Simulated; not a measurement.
**BaC₂ (CaC2-type structure)**

The computed numbers are results of PBE, scalar-relativistic (no spin polarisation) in a plane-wave PAW code at 420 eV, Γ-centred 12×12×12 mesh, 0.05 eV Gaussian smearing. The datasets are the program's generated set soft_2.

```
Ba C
1.0
    -2.19619    2.19619    3.61810
     2.19619   -2.19619    3.61810
     2.19619    2.19619   -3.61810
Ba C
1 2
Cartesian
  0.0000 0.0000 0.0000
  0.0000 0.0000 2.9866
  0.0000 0.0000 4.2496
```

The start was a prototype's sites filled with these elements, not a measured cell.

The cell is relaxed to zero pressure at this level.

The cell has space group I4/mmm (read at 0.01 Å). In it the stress is 0.00, 0.00, 0.00, 0.00, 0.00, 0.00 GPa and the largest force component 0.002 eV/Å. Each change below starts from this cell, without further relaxation. Stress is in GPa, positive in compression, in the order xx, yy, zz, yz, xz, xy; energies are counted from the cell above.

What happens when atom 1 (Ba) is moved by 0.05 Å along z?

The energy changes by 3.0 meV per cell, and the force on it along the shift is -0.119 eV/Å (−F/u = 2.38 eV/Å²). Stress: 0.00, 0.00, 0.10, 0.00, 0.00, 0.00.
```
atom  Fx (eV/Å)     Fy      Fz
 Ba1      0.000  0.000  -0.119
  C2      0.000  0.000   0.068
  C3      0.000  0.000   0.051
```
In a harmonic crystal the energy would rise by −½F·u = ½ × 2.38 × 0.05² eV = 3.0 meV, which matches.

What happens when atom 1 (Ba) is moved by 0.02 Å along z?

The energy changes by 0.5 meV per cell, and the force on it along the shift is -0.0473 eV/Å (−F/u = 2.37 eV/Å²). Stress: 0.00, 0.00, 0.02, 0.00, 0.00, 0.00.
```
atom  Fx (eV/Å)     Fy      Fz
 Ba1      0.000  0.000  -0.047
  C2      0.000  0.000   0.027
  C3      0.000  0.000   0.021
```

What stress follows from an engineering strain of -1 % in xx, atoms carried along?

0.69, 0.29, 0.09, 0.00, 0.00, 0.00 GPa; the energy changes by 1.5 meV per cell. The gap on the mesh goes from 1.63 eV to 1.60 eV.
```tsv
atom	Fx (eV/Å)	Fy	Fz
Ba1	0.000	0.000	0.000
C2	0.000	0.000	0.023
C3	0.000	0.000	-0.023
```
The change of the stress over the strain gives a clamped-atom stiffness of about 69 GPa for this component, a secant value that lies under the elastic constant in tension and over it in compression, by several per cent for each per cent of strain.
In a harmonic crystal the energy would rise by V(½Cε² − σ₀ε), with σ₀ the stress of the unstrained cell, = 1.5 meV, which matches.

What stress follows from an engineering strain of 3 % in yy, atoms carried along?

-0.67, -1.86, -0.30, 0.00, 0.00, 0.00 GPa; the energy changes by 12.4 meV per cell. The gap on the mesh goes from 1.63 eV to 1.69 eV.
| atom | Fx (eV/Å) | Fy | Fz |
| --- | --- | --- | --- |
| Ba1 | 0.000 | 0.000 | 0.000 |
| C2 | 0.000 | 0.000 | -0.061 |
| C3 | 0.000 | 0.000 | 0.061 |
The change of the stress over the strain gives a clamped-atom stiffness of about 62 GPa for this component, a secant value that lies under the elastic constant in tension and over it in compression, by several per cent for each per cent of strain.
In a harmonic crystal the energy would rise by V(½Cε² − σ₀ε), with σ₀ the stress of the unstrained cell, = 12.1 meV, which matches.

All atoms and the cell are disturbed at random:
```
CELL_PARAMETERS angstrom
-2.20971 2.19663 3.62903
2.19322 -2.14342 3.58672
2.21140 2.14511 -3.59673
ATOMIC_POSITIONS crystal
Ba 0.99307 0.96772 0.94821
C 0.40384 0.40626 0.05633
C 0.60310 0.62602 0.99546
```
Give the energy change, the stress and the forces.

3733.1 meV per cell; stress 1.50, 2.10, -28.11, 3.44, 2.17, 0.66 GPa. The gap on the mesh goes from 1.63 eV to 0.12 eV (close to the smearing width).
```tsv
atom	Fx (eV/Å)	Fy	Fz
Ba1	0.321	0.128	-0.301
C2	-0.650	-0.968	9.468
C3	0.328	0.841	-9.167
```

All atoms and the cell are disturbed at random:
```xyz
3
Lattice="-2.2242 2.1902 3.6353 2.2050 -2.1399 3.5931 2.2154 2.1311 -3.6047" Properties=species:S:1:pos:R:3 pbc="T T T"
Ba    0.0354    0.0013   -0.0305
C     0.1101    0.0474    2.9787
C    -0.1647    0.0016    4.2801
```
Give the energy change, the stress and the forces.

179.6 meV per cell; stress 0.05, 1.48, -11.39, 0.11, 1.46, 0.18 GPa. The gap on the mesh goes from 1.63 eV to 1.34 eV.
| atom | Fx (eV/Å) | Fy | Fz |
| --- | --- | --- | --- |
| Ba1 | -0.093 | -0.007 | 0.105 |
| C2 | -0.933 | -0.208 | 4.017 |
| C3 | 1.026 | 0.215 | -4.122 |

Kohn–Sham gaps of semilocal functionals lie under measured ones, often by a third or more. No spin–orbit coupling, a notable omission for heavy elements.

Time and hardware: 7 timed runs behind this (PBE single point; inputs of 3 atoms) took 9.8 to 61 s of wall time each (median 15 s), on 2 threads of Arm Neoverse V1. Launch command: `dft run input.yaml --threads 2 --pin off --max-ram 2662MiB --backend cpu --events-out ev --progress --plain --runs-dir out`. The hosts were shared, so the times are rough. The program was a development build.
